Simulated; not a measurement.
**Formation energy of GdCl3 (ReO3-type structure)**

The computed numbers are results of PBEsol, scalar-relativistic (collinear spin) in a plane-wave PAW code at 420 eV, 6×6×6 k-mesh, Gaussian smearing of 0.05 eV. The datasets are the program's generated set soft_2.

The start was a prototype's sites filled with these elements. The Crystallography Open Database lists the compound in space group P63/m, so this is a trial structure. The ideal cubic cell shuts out tilts of the octahedra, which such structures often take.

Symmetry: Pm-3m, No. 221, cubic system. The conventional cell has a = 5.283 Å, b = 5.283 Å, c = 5.283 Å, α = 90.00°, β = 90.00°, γ = 90.00°. Around Gd (site symmetry m-3m) lie 6 Cl at 2.64 Å. Cl (site symmetry 4/mmm) is surrounded by 2 Gd at 2.64 Å. (Shells end 15 % past the nearest neighbour.)

The elements were computed in their standard states (gases as isolated molecules) with the same datasets, cutoff and functional. The compound's run is ferromagnetic, with site spin moments Gd 6.87 μB. Total energies depend on the potentials used, so only differences within one code and one set of settings carry meaning.

Energy of the relaxed cell (4 atoms, smearing extrapolated to zero): -12419.212 eV. Elements, in eV/atom: Gd -9227.984, Cl -1060.712.

Task: What is the formation energy?

Result: [-12419.212 − (1 × -9227.984 + 3 × -1060.712)] / 4 = -2.27 eV/atom, or -219 kJ per mole of atoms.

The value is for 0 K, without zero-point energy and without any correction for the binding of gas molecules. Uncorrected semilocal values for oxides, chalcogenides and halides often miss by tenths of an eV an atom. A negative value shows stability against the elements alone, not against other compounds or structures.

Formal charges Gd³⁺, Cl⁻ leave Gd³⁺ with an open 4f⁷ shell. A part-filled shell gives a gap only if something splits it: here on each such atom exchange fills one spin channel and leaves the other empty, so the half-filled shell acts almost as a closed one, and the gap is 2.57 eV.

Semilocal functionals without a U place occupied f levels too high and empty ones too low, so gaps that touch them come out too small. Spin–orbit coupling, which matters for such heavy elements, is left out. The program warned that the potential is rough where the density is thin (voids or gaps), so long spacings are poorly fixed. Site moments are of spin, integrated over atomic spheres. No antiparallel order was tried.

Cost: the run behind this (4 atoms in its input, 3 SCF iterations) took 21 s (wall time) on 4 threads (processor not recorded). Launch command: `dft run input.yaml --threads 4 --pin off --max-ram 4096MiB --backend cpu --events-out ev --progress --plain --runs-dir out`. The program was a development build.
